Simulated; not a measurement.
MgBr2, 3R-MoS2 type, relaxed with r2SCAN+rVV10, was run in a plane-wave code under altered settings. All numbers are computed, without spin polarisation but where a row says otherwise.

```xyz
3
Lattice="1.8615 1.0747 6.6331 -1.8615 1.0747 6.6331 0.0000 -2.1494 6.6331" Properties=species:S:1:pos:R:3 pbc="T T T"
Mg    0.0000    0.0000   -0.0001
Br    0.0000    0.0000    8.2956
Br    0.0000    0.0000    4.9707
```

The base run's other keys:
```yaml
kpoints:
  mp_grid: { grid: [4, 4, 4] }
hamiltonian:
  xc: hse06
scf:
  occupations: { method: fixed }
  n_extra_bands: 4
```

It takes 16 iterations with 1541 plane waves at 420 eV and 13 k points, and leaves a mean stress of +0.81 GPa. The gap over this mesh is 4.627 eV. It ran on 4 threads of Arm Neoverse N1, with other jobs on the host.

Outcomes, with energy and stress as changes against the base:
```
                                 setting    outcome  ΔF (meV/atom)  Δ mean stress (GPa)  gap on the mesh (eV)  iterations  wall time
   PBE hybrid, exx coeff 1.0, unscreened  converged              –                 -2.7                11.209          22       31 s
        scf.exx.singularity: regularized  converged           -0.1                  0.0                 4.628          16       25 s
PBE hybrid, exx coeff 0.1, omega 0.5 1/Å  converged              –                 +0.7                 3.732          13       25 s
                      basis.ecutwfc: 500  converged           -1.8                  0.0                 4.627          15       33 s
```
A dash marks a value that wasn't obtained or can't be compared. Stress is positive in compression. The base took 26 s.

- PBE hybrid, exx coeff 1.0, unscreened. That is 100 % exact exchange, at all ranges, against HSE06's 25 % screened at 0.208 1/Å. The mean stress moves by -2.7 GPa and the gap on the mesh by +6.582 eV (to 11.209). Totals of different functionals aren't comparable.
- PBE hybrid, exx coeff 0.1, omega 0.5 1/Å. That is 10 % exact exchange, screened with ω = 0.5 1/Å, against HSE06's 25 % screened at 0.208 1/Å. The mean stress moves by +0.7 GPa and the gap on the mesh by -0.895 eV (to 3.732). Totals of different functionals aren't comparable.
- basis.ecutwfc: 500. 2017 plane waves in place of 1541. The free energy moves by -1.8 meV an atom, the mean stress by 0.0 GPa and the gap on the mesh by 0.000 eV (to 4.627). The base cutoff was converged to that degree.

Within 1 meV an atom, 0.1 GPa and 0.005 eV of the base stay: scf.exx.singularity: regularized.

Spin-orbit coupling is left out.

The stress of a hybrid is loosely converged in these runs.
